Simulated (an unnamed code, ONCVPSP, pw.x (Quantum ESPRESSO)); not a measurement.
**B (Z = 5): does the ONCV potential hold in the solid?**

* Element: B
* Generator: ONCVPSP 4.0.1.1 (patched build)
* Type: optimised norm-conserving Vanderbilt (ONCV)
* Functional: PBEsol
* Relativity: scalar-relativistic
* Frozen core: [He]
* Valence charge: 3
* Reference configuration: 2s1.75 2p1.25
* Partial waves: 2s: rc 1.65 bohr, ncon 4, nbas 8, qcut 4.8 1/bohr, 2 projectors, debl 2.5 Ha; 2p: rc 2.20 bohr, ncon 5, nbas 10, qcut 6.1 1/bohr, 2 projectors, debl 4 Ha; d scattering state at 0.09 Ha: rc 1.65 bohr, ncon 3, nbas 7, qcut 6.6 1/bohr, local
* Local potential: the d channel
* Core correction: none

Atomic tests: cutoffs needed: 11 Ha and 17 Ha (the cutoffs (Ha) at which the residual kinetic energy of the hardest occupied pseudo-wave falls to 1 and 0.1 mHa per electron); ghost test: no bound ghost flagged; no localised positive-energy state flagged; largest excitation error: +111 meV (all-electron minus pseudo) for 2s1 2p0, out of 4 test configurations.

Crystal test: diamond B in pw.x 7.5, no spin, 11³ k-points, Fermi–Dirac smearing 0.01 Ry, cutoffs 40/160 Ry. The lattice is a test structure that the element need not adopt, and mesh and smearing are coarse.

pw.x input:

```
&control
  calculation='scf', prefix='x', pseudo_dir='./', outdir='./tmp', tstress=.true., disk_io='none'
/
&system
  ibrav=0, nat=2, ntyp=1, ecutwfc=40, ecutrho=160, nbnd=10,
  occupations='smearing', smearing='fd', degauss=0.01
/
&electrons
  conv_thr=1e-09, mixing_beta=0.4, electron_maxstep=70
/
ATOMIC_SPECIES
B 1.0 B.UPF
CELL_PARAMETERS angstrom
  0.00000000 2.01620173 2.01620173
  2.01620173 0.00000000 2.01620173
  2.01620173 2.01620173 0.00000000
ATOMIC_POSITIONS crystal
B 0.0000 0.0000 0.0000
B 0.2500 0.2500 0.2500
K_POINTS automatic
11 11 11 0 0 0
```

```bash
pw.x < B.scf.in > B.scf.out
```

Problem. How does the run end?

Solution. It converges; the pressure is -2.91 GPa against 0.07 GPa from all-electron LAPW. The largest radius (2.20 bohr) exceeds half the bond length (1.65 bohr), so the spheres overlap, which is one possible source of error among others. This is a poor potential for the solid. The log shows:

```
     number of electrons       =         6.00
     number of Kohn-Sham states=           10
     kinetic-energy cutoff     =      40.0000  Ry
     charge density cutoff     =     160.0000  Ry
     scf convergence threshold =      1.0E-09
     Exchange-correlation= PBESOL
     number of k points=    56  Fermi-Dirac smearing, width (Ry)=  0.0100
     iteration #  1     ecut=    40.00 Ry     beta= 0.40
     total energy              =     -11.20353222 Ry
     estimated scf accuracy    <       0.04098629 Ry
     iteration #  2     ecut=    40.00 Ry     beta= 0.40
     total energy              =     -11.20023239 Ry
     estimated scf accuracy    <       0.01074433 Ry
     iteration #  3     ecut=    40.00 Ry     beta= 0.40
     total energy              =     -11.20106437 Ry
     estimated scf accuracy    <       0.00005359 Ry
     iteration #  4     ecut=    40.00 Ry     beta= 0.40
     total energy              =     -11.20107393 Ry
     estimated scf accuracy    <       0.00000061 Ry
     iteration #  5     ecut=    40.00 Ry     beta= 0.40
     total energy              =     -11.20107404 Ry
     estimated scf accuracy    <       0.00000002 Ry
     iteration #  6     ecut=    40.00 Ry     beta= 0.40
     total energy              =     -11.20107405 Ry
     estimated scf accuracy    <       0.00000001 Ry
     iteration #  7     ecut=    40.00 Ry     beta= 0.40
     the Fermi energy is     6.5480 ev
!    total energy              =     -11.20107405 Ry
     estimated scf accuracy    <          1.1E-11 Ry
     smearing contrib. (-TS)   =      -0.00436401 Ry
     The total energy is F=E-TS. E is the sum of the following terms:
     one-electron contribution =       5.12835425 Ry
     hartree contribution      =       0.58104604 Ry
     xc contribution           =      -4.18162122 Ry
     ewald contribution        =     -12.72448911 Ry
     convergence has been achieved in   7 iterations
          total   stress  (Ry/bohr**3)                   (kbar)     P=      -29.06
     Message from routine punch:
     Nothing written, as per user request (disk_io='none')
```

Timing: one of the runs behind this, made with ONCVPSP, took 3.7 s (wall time) on one thread of Arm Neoverse N1. The command was `oncvpsp.x < B.dat > B.out`. The machine was shared with other jobs.
